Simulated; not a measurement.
# BaFeO3: reading a single point

```yaml
crystal:
  lattice:
    - [4.02998, 0.00000, 0.00000]
    - [0.00000, 4.02998, 0.00000]
    - [0.00000, 0.00000, 4.02998]
  atoms:
    - { symbol: Ba, position: [0.00000, 0.00000, 0.00000] }
    - { symbol: Fe, position: [0.50000, 0.50000, 0.50000] }
    - { symbol: O, position: [0.50000, 0.50000, 0.00000] }
    - { symbol: O, position: [0.00000, 0.50000, 0.50000] }
    - { symbol: O, position: [0.50000, 0.00000, 0.50000] }
```

Level: PBE, spin-orbit coupling; 420 eV; 6×6×6 Γ-centred mesh; fermi-dirac occupations (width 0.1 eV); the program, fixed geometry.

Magnetic state (reached from a saved solution, and it need not be the lowest): Fe2 along (0.08, 0.33, 0.94).

**Charges.** Bader charges in e: Ba +1.56, Fe +1.70, O -1.09. In the mean Fe gives up most and O takes most.
**Stress.** The pressure is -6.7 GPa (compression positive), so with the atoms held at these fractions the cell would first shrink.
**Electronic structure.** It is a metal, with about 1.3 states/eV a cell as the mean within 0.25 eV of the Fermi level, mostly O p (57 %) and Fe d (38 %).
**Formation energy.** -1.89 eV an atom against the elements' usual phases (free molecules for gases, crystals otherwise, with no correction for O₂ or N₂), so it is bound against them; other compounds may still compete. Relaxing would lower it.
**Moments.** Fe2 3.20 μB of spin moment in Bader basins; net size 3.85 μB a cell.

Origin: a known structure type with other elements, at an estimated volume, so it need not be a known compound. Caveats: semilocal functionals often miss the gap of such magnets; the SCF threshold is loose for a stress.

The run behind this (5 atoms in its input) needed 93 s of wall time on 2 threads (processor not recorded). The program was a development build.
